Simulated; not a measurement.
An input:

```yaml
crystal:
  lattice:
    - [2.4578022775, 0.0, 0.0]
    - [0.0, 2.4578022775, 0.0]
    - [0.0, 0.0, 3.4806723385]
  atoms:
    - { symbol: Ni, position: [0.0, 0.0, 0.0], spin: -0.795 }
    - { symbol: Ni, position: [0.5, 0.5, 0.5], spin: -0.795 }
hamiltonian:
  xc: r2scan
  pseudopotentials:
    kind: paw
    paw:
      Ni: "pseudopotentials/Ni.paw"
basis:
  ecutwfc: 500
  fft_grid_basis: typed
kpoints:
  mp_grid: { grid: [21, 21, 15], shift: [0, 0, 0] }
magnetization:
  spin_polarized: true
scf:
  occupations: { method: fermi_dirac, width: 0.05 }
```

and its output:

```
Engine: dft, x86_64-unknown-linux-gnu
Pseudopotentials: kind: paw
Pseudopotential: Ni, paw, valence charge 18, recommended cutoff 500 eV (meta_gga) 
Functional definition: r2SCAN
  parameter k0 = 0.174
  parameter k1 = 0.065
  parameter a1 = 4.9479
  exchange = r2scan_x(k0 = k0, k1 = k1, a1 = a1)
  correlation = r2scan_c
Crystal: 2 atoms, lattice volume = 21.026 Å³
Basis set: ecut = 500 eV, 537 PW (Γ), exchange–correlation on 72×72×108 points (64 copies of the dense FFT grid, shifted against one another)
Bands: 23, of which v1, the nominal top of the filled ones, is band 18 counted from 1 (17 counted from 0)
Symmetry: 32 space group operations
Space group: I4/mmm (ITA 139), of the structure as read, at distance tolerance 2.8e-5 Å
Magnetic group: BNS 139.531 (UNI 1191), of the structure as read, at distance tolerance 2.8e-5 Å
k-points: 528 of 6615
Non-local potential: Ni, projectors of the file, l = 0: 3, l = 1: 2, l = 2: 3, l = 3: 1
PAW form: soft (Blöchl's): semilocal exchange-correlation on the pseudo side does not see the compensation charge
PAW frozen core: Ni, regenerated for the run's functional (the file was generated under x = pbe(κ = 0.804, μ = 0.2195149727645171), c = pbe(β = 0.06672455060314922))
PAW one-centre angular grid: Ni, 590 points (default); XC on 160 Gauss nodes
Initial density: superposition of atomic densities (chi_scale 0.1, normalization cell)
Starting moments: Σ|m| = 1.59 μB on 2 of 2 sites
Initial wavefunctions: pseudopotential atomic-orbital guess
Functional: x = r2scan, c = r2scan; τ floored in thin density (d = 2e-4 eV/Å³)
iter 1 solved again at ethr=1.92e-3 eV; its pass at ethr=3.10e-3 eV (dr2=6.90e-1 eV) is discarded
SCF iter   1: F=—  HF=-11688.831454 eV  |F-HF|=—  |Δ(HF+E_count)|=         —  Δρ=6.89e-2 (↑6.89e-2 ↓1.22e-2)  dr2=5.81e-1  dr2_τ=1.05e-2  dr2_m=2.57e-1  M=-1.674 μB ∫|m|=1.825 μB  β_m=1.00  ethr=1.92e-3  ⟨swp⟩=3.8  Hψ=146329  notcnv=0
Mixer restart at iter 1: flushing history
SCF iter   2: F=—  HF=-11688.567898 eV  |F-HF|=—  |Δ(HF+E_count)|=   2.64e-1  Δρ=1.55e-2 (↑1.55e-2 ↓1.20e-2)  dr2=2.66e-2  dr2_τ=1.45e-3  dr2_m=2.54e-3  M=-1.617 μB ∫|m|=1.854 μB  β_m=1.00  ethr=1.61e-3  ⟨swp⟩=4.4  Hψ=52288  notcnv=0  defer=7  κ⁻¹=1.0e0(r=1)
SCF iter   3: F=—  HF=-11689.089513 eV  |F-HF|=—  |Δ(HF+E_count)|=         —  Δρ=7.56e-2 (↑7.56e-2 ↓2.68e-2)  dr2=3.59e-1  dr2_τ=2.29e-3  dr2_m=4.51e-1  M=-2.118 μB ∫|m|=2.438 μB  β_m=1.00  ethr=7.40e-5  ⟨swp⟩=2.8  Hψ=57804  notcnv=0  defer=136
Mixer restart at iter 3: flushing history
SCF iter   4: F=—  HF=-11691.940760 eV  |F-HF|=—  |Δ(HF+E_count)|=    2.85e0  Δρ=1.74e-1 (↑1.74e-1 ↓7.75e-2)  dr2=7.22e0  dr2_τ=7.87e-3  dr2_m=5.08e-1  M=-1.447 μB ∫|m|=1.833 μB  β_m=0.95  ethr=1.39e-4  ⟨swp⟩=4.3  Hψ=73953  notcnv=0  defer=136
SCF iter   5: F=—  HF=-11690.378100 eV  |F-HF|=—  |Δ(HF+E_count)|=    1.56e0  Δρ=4.03e-2 (↑4.03e-2 ↓1.46e-2)  dr2=2.46e-1  dr2_τ=1.76e-2  dr2_m=4.29e-2  M=-1.681 μB ∫|m|=2.063 μB  β_m=1.00  ethr=1.39e-4  ⟨swp⟩=4.9  Hψ=86047  notcnv=0  defer=210  κ⁻¹=1.0e0(r=1)
SCF iter   6: F=—  HF=-11690.438772 eV  |F-HF|=—  |Δ(HF+E_count)|=   6.07e-2  Δρ=1.47e-2 (↑1.47e-2 ↓6.82e-3)  dr2=6.29e-2  dr2_τ=8.80e-5  dr2_m=3.96e-3  M=-1.587 μB ∫|m|=1.973 μB  β_m=1.00  ethr=1.39e-4  ⟨swp⟩=3.1  Hψ=59496  notcnv=0  defer=168  κ⁻¹=1.1e-3(r=2)
SCF iter   7: F=—  HF=-11690.511038 eV  |F-HF|=—  |Δ(HF+E_count)|=   7.23e-2  Δρ=9.39e-3 (↑9.39e-3 ↓3.50e-3)  dr2=2.09e-2  dr2_τ=3.68e-5  dr2_m=2.43e-3  M=-1.558 μB ∫|m|=1.935 μB  β_m=1.00  ethr=1.39e-4  ⟨swp⟩=2.1  Hψ=34280  notcnv=0  defer=160  κ⁻¹=4.2e-5(r=3)
SCF iter   8: F=—  HF=-11690.577491 eV  |F-HF|=—  |Δ(HF+E_count)|=   6.65e-2  Δρ=2.50e-3 (↑2.50e-3 ↓9.48e-4)  dr2=1.05e-3  dr2_τ=4.04e-6  dr2_m=2.24e-4  M=-1.513 μB ∫|m|=1.865 μB  β_m=1.00  ethr=5.82e-5  ⟨swp⟩=2.0  Hψ=43898  notcnv=0  defer=160  κ⁻¹=1.2e-5(r=4)
SCF iter   9: F=—  HF=-11690.588967 eV  |F-HF|=—  |Δ(HF+E_count)|=   1.15e-2  Δρ=9.32e-4 (↑4.91e-4 ↓9.32e-4)  dr2=6.87e-5  dr2_τ=6.63e-7  dr2_m=5.90e-5  M=-1.492 μB ∫|m|=1.830 μB  β_m=1.00  ethr=2.93e-6  ⟨swp⟩=2.0  Hψ=47943  notcnv=0  defer=160  κ⁻¹=9.4e-7(r=5)
SCF iter  10: F=—  HF=-11690.590062 eV  |F-HF|=—  |Δ(HF+E_count)|=   1.10e-3  Δρ=4.85e-4 (↑2.88e-4 ↓4.85e-4)  dr2=2.04e-5  dr2_τ=1.92e-7  dr2_m=1.59e-5  M=-1.486 μB ∫|m|=1.819 μB  β_m=1.00  ethr=1.91e-7  ⟨swp⟩=2.1  Hψ=43523  notcnv=0  defer=160  κ⁻¹=1.1e-7(r=6)
SCF iter  11: F=—  HF=-11690.590653 eV  |F-HF|=—  |Δ(HF+E_count)|=   5.91e-4  Δρ=9.09e-5 (↑9.09e-5 ↓6.15e-5)  dr2=1.56e-6  dr2_τ=2.57e-8  dr2_m=1.97e-7  M=-1.479 μB ∫|m|=1.810 μB  β_m=1.00  ethr=5.65e-8  ⟨swp⟩=2.4  Hψ=45441  notcnv=0  defer=160  κ⁻¹=3.5e-8(r=7)
SCF iter  12: F=—  HF=-11690.590713 eV  |F-HF|=—  |Δ(HF+E_count)|=   6.03e-5  Δρ=5.55e-5 (↑2.44e-5 ↓5.55e-5)  dr2=1.11e-7  dr2_τ=4.61e-9  dr2_m=2.67e-7  M=-1.478 μB ∫|m|=1.808 μB  β_m=1.00  ethr=4.33e-9  ⟨swp⟩=2.8  Hψ=47140  notcnv=0  defer=160  κ⁻¹=2.5e-9(r=8)
SCF iter  13: F=—  HF=-11690.590721 eV  |F-HF|=—  |Δ(HF+E_count)|=   7.44e-6  Δρ=1.99e-5 (↑1.99e-5 ↓1.54e-5)  dr2=9.99e-8  dr2_τ=8.05e-10  dr2_m=1.31e-9  M=-1.478 μB ∫|m|=1.808 μB  β_m=1.00  ethr=3.10e-10  ⟨swp⟩=2.7  Hψ=49049  notcnv=0  defer=160  κ⁻¹=6.0e-9(r=8)
SCF iter  14: F=—  HF=-11690.590723 eV  |F-HF|=—  |Δ(HF+E_count)|=   2.19e-6  Δρ=9.77e-6 (↑9.77e-6 ↓9.03e-6)  dr2=3.50e-8  dr2_τ=1.39e-10  dr2_m=9.01e-11  M=-1.478 μB ∫|m|=1.808 μB  β_m=1.00  ethr=2.77e-10  ⟨swp⟩=2.1  Hψ=44172  notcnv=0  defer=160  κ⁻¹=2.5e-8(r=8)
SCF iter  15: F=—  HF=-11690.590723 eV  |F-HF|=—  |Δ(HF+E_count)|=   7.69e-8  Δρ=3.58e-6 (↑2.56e-6 ↓3.58e-6)  dr2=7.29e-10  dr2_τ=2.49e-11  dr2_m=1.08e-9  M=-1.478 μB ∫|m|=1.808 μB  β_m=1.00  ethr=9.72e-11  ⟨swp⟩=2.0  Hψ=42904  notcnv=0  defer=160  κ⁻¹=1.5e-8(r=8)
SCF iter  16: F=-11690.590723 eV  HF=-11690.590723 eV  |F-HF|=8.83e-9  |Δ(HF+E_count)|=   5.59e-8  Δρ=6.54e-6 (↑6.54e-6 ↓1.91e-6)  dr2=7.97e-9  dr2_τ=2.36e-11  dr2_m=1.30e-9  M=-1.478 μB ∫|m|=1.808 μB  ethr=2.03e-12  ⟨swp⟩=2.1  Hψ=88727  notcnv=0
SCF 1 converged in 16 iterations: F = -11690.590723 eV  dr2 = 7.97e-9
this state was not tested for a lower state beside it, because the mixer in use, unlike msr1, does not test its closes by its own steps (another_mixer; see scf.mixing.algorithm and scf.lower_state_search)
SCF converged after 16 iterations
Magnetization: -1.4783 μB (17.2608 up, 18.7392 down)
Absolute magnetization: 1.8102 μB (∫|ρ↑−ρ↓|, with the PAW one-centre terms)
Spin contamination: 0.0399 ħ² per cell (⟨S²⟩ above its minimum at these occupations)
Per-site moments (μB) at R_I (Å): [(-0.8054352763239475, 1.0138434394687499), (-0.8054352763239471, 1.0138434394687499)]
Free energy (F): -11690.590723 eV
Harris-Foulkes:  -11690.590723 eV  (|F-HF|=8.83e-9)
Internal energy: -11690.571220 eV  (E = F + TS)
E sigma→0 (E₀):  -11690.580971 eV
Entropy (-TS):   -0.019503 eV (-9.752 meV/atom)
Fermi energy:    18.911228 eV
--- Per-component energies (eV) ---
  E_band       = -595.551811
  E_kinetic    = 564.494022
  E_local      = -6771.933893  (includes V_loc(G=0)·N_el)
  E_nonlocal   = 1280.026026
  E_hartree    = 2834.278505
  E_xc         = -157.950887
  E_vxc        = -234.529575  (∫ρ·V_xc dr)
  E_paw        = -3287.672815  (= ΣΔE_a)
  E_vpaw       = -1119.557884  (= ΣTr[D̂ρ^β])
  E_aug_tail   = 0.000479  (compensation charges beyond the density's cutoff)
  E_vtau       = 17.401605  (kinetic-family band-sum trace: ∫τ·v_τ [+ j·A + Jᵃ·Aᵃ] dr)
  E_ewald      = -6151.212519
  E_core_change = -0.600137  (= ΣΔE_core)
  E_smearing   = -0.019503  (= −TS)
  E_closure    = 0.000000  (closes the sum)
  Σ components = -11690.590723   (vs F -11690.590723, Δ=0.00e0)
```

Time and hardware: the run behind this (2 atoms in its input) needed 2.6 min of wall time on one thread (processor not recorded). The program was a development build.
